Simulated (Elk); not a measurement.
## Eigenvalues along a path: a virtual crystal with nuclear charges 38.32

```
cell (Å)
  0.0000 2.8839 2.8839
  2.8839 0.0000 2.8839
  2.8839 2.8839 0.0000
atom  nuclear charge  fractional position
  1  38.32  0.0000 0.0000 0.0000
```

The cell is a prototype at a set volume, not relaxed; it needn't be the stable phase.

Level of theory: DFT with PBEsol, scalar-relativistic, in Elk 11.2.3 (with local patches); a Γ-centred 12×12×12 k mesh, Fermi–Dirac smearing of 0.082 eV, R·Kmax = 7.5, lmax = 8, sphere radii Z=38.32 2.60 bohr, no spin polarisation. all-electron APW+lo with Dirac cores.

This run: fcc structure.

Fractional nuclear charges stand for the mean of neighbouring elements (virtual-crystal approximation).

Elk's basis wasn't converged run by run.

Path points, in fractions of the reciprocal vectors: Γ (0.000, 0.000, 0.000), X (0.500, 0.000, 0.500), U (0.625, 0.250, 0.625), K (0.375, 0.375, 0.750), L (0.500, 0.500, 0.500), W (0.500, 0.250, 0.750). The distance column jumps between branches of the path. Levels in eV from the Fermi level; bands 2 to 10, counted from the lowest band of the run. The gap is zero.

```
# k(1/Å) point b2 b3 b4 b5 b6 b7 b8 b9 b10
0.000 Γ -19.93 -19.93 -19.93 -4.01 2.04 2.04 2.04 3.58 3.58
0.156 - -19.94 -19.93 -19.93 -3.89 1.87 2.10 2.10 3.39 3.63
0.311 - -19.97 -19.94 -19.94 -3.54 1.47 2.29 2.29 2.87 3.77
0.467 - -20.02 -19.96 -19.96 -2.98 1.00 2.21 2.61 2.61 3.97
0.622 - -20.08 -19.98 -19.98 -2.29 0.57 1.61 3.07 3.07 4.21
0.778 - -20.12 -20.00 -20.00 -1.60 0.23 1.20 3.67 3.67 4.45
0.934 - -20.15 -20.01 -20.01 -1.11 0.03 1.10 4.39 4.39 4.63
1.089 X -20.16 -20.02 -20.02 -0.95 -0.04 1.14 4.70 5.00 5.00
1.218 - -20.15 -20.03 -20.02 -0.87 -0.02 1.08 4.32 4.94 5.14
1.346 - -20.14 -20.05 -20.01 -0.67 0.02 0.93 3.76 4.47 4.77
1.474 U -20.12 -20.07 -20.00 -0.35 -0.04 0.77 3.29 4.08 4.49
2.142 K -20.12 -20.07 -20.00 -0.35 -0.04 0.77 3.29 4.08 4.49
2.286 - -20.10 -20.09 -19.99 -0.41 0.11 0.62 2.89 4.10 4.21
2.430 - -20.11 -20.05 -19.97 -1.05 0.57 0.63 2.66 3.66 4.79
2.575 - -20.10 -20.02 -19.96 -1.78 0.65 1.17 2.59 3.23 4.94
2.719 - -20.07 -19.99 -19.95 -2.50 0.85 1.68 2.68 2.83 4.37
2.864 - -20.03 -19.96 -19.94 -3.12 1.17 2.05 2.50 2.90 3.85
3.008 - -19.98 -19.94 -19.93 -3.60 1.56 2.16 2.24 3.20 3.61
3.153 - -19.94 -19.93 -19.93 -3.91 1.90 2.09 2.09 3.47 3.58
3.297 Γ -19.93 -19.93 -19.93 -4.01 2.04 2.04 2.04 3.58 3.58
3.454 - -19.94 -19.93 -19.93 -3.89 1.87 2.10 2.10 3.52 3.52
3.611 - -19.99 -19.94 -19.94 -3.53 1.47 2.22 2.22 3.42 3.42
3.769 - -20.05 -19.94 -19.94 -2.98 1.01 2.22 2.22 3.55 3.55
3.926 - -20.12 -19.95 -19.95 -2.32 0.59 2.08 2.08 3.97 3.97
4.083 - -20.16 -19.96 -19.96 -1.71 0.24 1.94 1.94 4.46 4.46
4.240 L -20.17 -19.96 -19.96 -1.42 0.08 1.89 1.89 4.68 4.68
4.369 - -20.17 -19.97 -19.97 -1.33 0.06 1.77 1.96 4.65 4.73
4.497 - -20.16 -19.99 -19.97 -1.08 -0.01 1.46 2.16 4.51 4.88
4.626 - -20.14 -20.03 -19.98 -0.69 -0.08 1.09 2.44 4.25 5.11
4.754 - -20.12 -20.06 -20.00 -0.22 -0.14 0.76 2.58 4.17 5.29
4.882 - -20.10 -20.08 -20.01 -0.17 0.23 0.52 2.38 4.59 5.31
5.011 W -20.09 -20.09 -20.02 -0.18 0.44 0.44 2.21 5.02 5.54
5.147 - -20.12 -20.06 -20.02 -0.34 0.23 0.67 2.53 5.01 5.52
5.283 - -20.14 -20.04 -20.02 -0.64 0.08 0.90 3.29 5.01 5.28
5.419 - -20.15 -20.02 -20.02 -0.87 -0.01 1.07 4.19 5.00 5.09
5.555 X -20.16 -20.02 -20.02 -0.95 -0.04 1.14 4.70 5.00 5.00
```

Timing: the Elk run behind this took 17 s of wall time on one thread of Arm Neoverse N1. Launch command: `OMP_NUM_THREADS=1 elk`. The host was shared with other jobs, which can slow a run.
